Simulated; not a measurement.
ZrAs:

```
Zr As
1.0
     2.94855    0.00000    0.00000
    -1.47428    2.55352    0.00000
     0.00000    0.00000    5.81008
Zr As
1 1
Direct
  0.00000 0.00000 0.38863
  0.00000 0.00000 0.98608
```

The cell was built by a generator and needn't be a form met in nature.

| Property | Result |
| --- | --- |
| Program | unnamed code |
| Task | relaxation of cell and atoms |
| Functional | revPBE |
| Dispersion | D3(BJ) |
| Potentials or basis | built-in PAW |
| Cutoff | 420 eV (not typed: the program's choice for these potentials) |
| k mesh | 10 × 10 × 5 |
| Occupations | fermi-dirac, width 0.05 eV |
| Spin | no spin polarisation |

At the start: volume 21.87 Å³/atom.

Where does the relaxation end?

It ends after 7 steps and the volume is 21.12 Å³/atom (-3.4 %); space group P6/mmm (No. 191, to 0.05 Å).

The path:
```tsv
step	energy change (eV)	largest force (eV/Å)	volume (Å³)
1	0.0000	5.0354	43.75
2	-1.0556	1.0453	43.50
3	-1.2435	0.2014	41.49
4	-1.2516	0.1049	42.60
5	-1.2527	0.0722	42.40
6	-1.2533	0.0013	42.24
7	-1.2533	0.0008	42.24
```

Final structure:
```
Zr As
1.0
     3.02638    0.00000    0.00000
    -1.51319    2.62092    0.00000
     0.00000    0.00000    5.32503
Zr As
1 1
Cartesian
  0.0000 0.0000 2.3290
  0.0000 0.0000 4.9914
```

Caveat: the plane-wave basis is chosen anew once the cell has moved, so the energies of steps on either side of that aren't comparable; the PAW data sets come from PBE, with cores solved anew for the run's functional, which leaves a small shift of forces and pressure.

The revPBE+D3(BJ) cell relaxation behind this (2 atoms in its input) took 14 s on 2 threads of Arm Neoverse V2, with a peak memory of 0.36 GiB. Launch command: `dft run input.yaml --threads 2 --pin off --max-ram 5632MiB --backend cpu --events-out ev --progress --plain --runs-dir out`. The host was shared, so the time is rough. The program was a development build.
